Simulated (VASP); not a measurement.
Set up this calculation in VASP 6.6.1, as the native input.

* Task: band structure
* Functional: TB-mBJ
* Potentials or basis: VASP PAW PBE potentials, release 64 (Ga_d, Bi_d)
* Cutoff: 520 eV
* k mesh: 10 × 10 × 10
* Occupations: gaussian, width 0.03 eV
* Spin: no spin polarisation
* Further INCAR settings: ALGO = Normal; EDIFF = 1e-06; NBANDS = 21

The system is GaBi.

```xyz
2
Lattice="0.0000 3.1665 3.1665 3.1665 0.0000 3.1665 3.1665 3.1665 0.0000" Properties=species:S:1:pos:R:3 pbc="T T T"
Ga    6.3330    3.1665    3.1665
Bi    1.5832    1.5832    1.5832
```

The cell was built by a generator and needn't be a form met in nature.

One way to write it, as run:

POSCAR

```
GaBi                                    
1.0
   -0.0000000000      3.1664978774      3.1664978774
    3.1664978774     -0.0000000000      3.1664978774
    3.1664978774      3.1664978774      0.0000000000
  Ga              Bi            
     1     1
Direct
     0.0000000000000000    1.0000000000000000    1.0000000000000000
     0.2500000000000000    0.2500000000000000    0.2500000000000000
```

INCAR.step1

```
ALGO = Normal
EDIFF = 1E-5
ENCUT = 520
GGA = PE
ISIF = 2
ISMEAR = 0
LASPH = True
LCHARG = False
LREAL = False
LWAVE = True
NBANDS = 21
NELM = 80
PREC = Accurate
SIGMA = 0.03
```

INCAR.step2

```
ALGO = Normal
EDIFF = 1E-6
ENCUT = 520
ISIF = 2
ISMEAR = 0
ISTART = 1
LASPH = True
LCHARG = False
LREAL = False
LWAVE = False
METAGGA = MBJ
NBANDS = 21
NELM = 80
PREC = Accurate
SIGMA = 0.03
```

KPOINTS

```
k-points
0
Gamma
  10 10 10
```

KPOINTS_OPT

```
explicit points
159
Reciprocal
 0.0000000000  0.0000000000  0.0000000000 1
 0.0357142857  0.0000000000  0.0357142857 1
 0.0714285714  0.0000000000  0.0714285714 1
 0.1071428571  0.0000000000  0.1071428571 1
 0.1428571429  0.0000000000  0.1428571429 1
 0.1785714286  0.0000000000  0.1785714286 1
[... 151 lines left out ...]
 0.4250000000  0.0000000000  0.4250000000 1
 0.4500000000  0.0000000000  0.4500000000 1
```

Potentials or basis: VASP PAW PBE potentials, release 64 (Ga_d, Bi_d).

Command:

```console
$ cat potpaw_PBE.64/Ga_d/POTCAR potpaw_PBE.64/Bi_d/POTCAR > POTCAR
$ cp INCAR.step1 INCAR
$ mpirun -np 1 vasp_std > vasp.out
$ cp INCAR.step2 INCAR
$ mpirun -np 1 vasp_std > vasp.out
```

It gave:

```
Band gap along the path : none (metal or under the smearing width)
```

Caveat: spin-orbit coupling is left out, which moves the levels of the heavy elements.

Wall time 5.5 min on 1 thread of Intel(R) Xeon(R) Platinum 8259CL CPU @ 2.50GHz (Skylake/Cascade Lake), on a shared host, peak memory 0.27 GiB.
